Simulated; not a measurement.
Si$_{7}$P (P-3m1) at 2 levels of theory

One geometry, relaxed with PBE; plane waves with PAW potentials, scalar-relativistic. No spin polarisation. Gaps are the least over mesh and band path; pressure is positive in compression.

```
Si P
1.0
     3.79287    0.00000    0.00000
    -1.89643    3.28472    0.00000
     0.00000    0.00000   27.41046
Si P
14 2
Direct
  0.00000 0.00000 0.30536
  0.00000 0.00000 0.39121
  0.66667 0.33333 0.27559
  0.33333 0.66667 0.15937
  0.66667 0.33333 0.18925
  0.00000 0.00000 0.69464
  0.00000 0.00000 0.60879
  0.33333 0.66667 0.72441
  0.66667 0.33333 0.84063
  0.33333 0.66667 0.81075
  0.00000 0.00000 0.04315
  0.00000 0.00000 0.95685
  0.33333 0.66667 0.07306
  0.66667 0.33333 0.92694
  0.33333 0.66667 0.42512
  0.66667 0.33333 0.57488
```

```
level  cutoff (eV)   k mesh  gap (eV)  pressure (GPa)
  PBE          420  12×12×1      0.63             0.0
```

Problem. What comes out on the same cell with r2SCAN?

Solution.
```tsv
level	cutoff (eV)	k mesh	gap (eV)	pressure (GPa)
r2SCAN	500	12×12×1	0.83	-1.4
```

The cell holds layers, chains or molecules and no dispersion correction was added, so their binding is poorly described.

The cell was found from a proposed guess, not taken from experiment.

Wall times with 16 atoms in the input, where recorded: PBE cell relaxation (2 runs), 21 to 43 s each; PBE single point, 2.7 min; r2SCAN single point, 3.9 min. They ran on one thread of Intel Xeon Platinum 8488C (Sapphire Rapids). Each time covers all that its run computed. The hosts were shared, so the times are rough. The program was a development build.
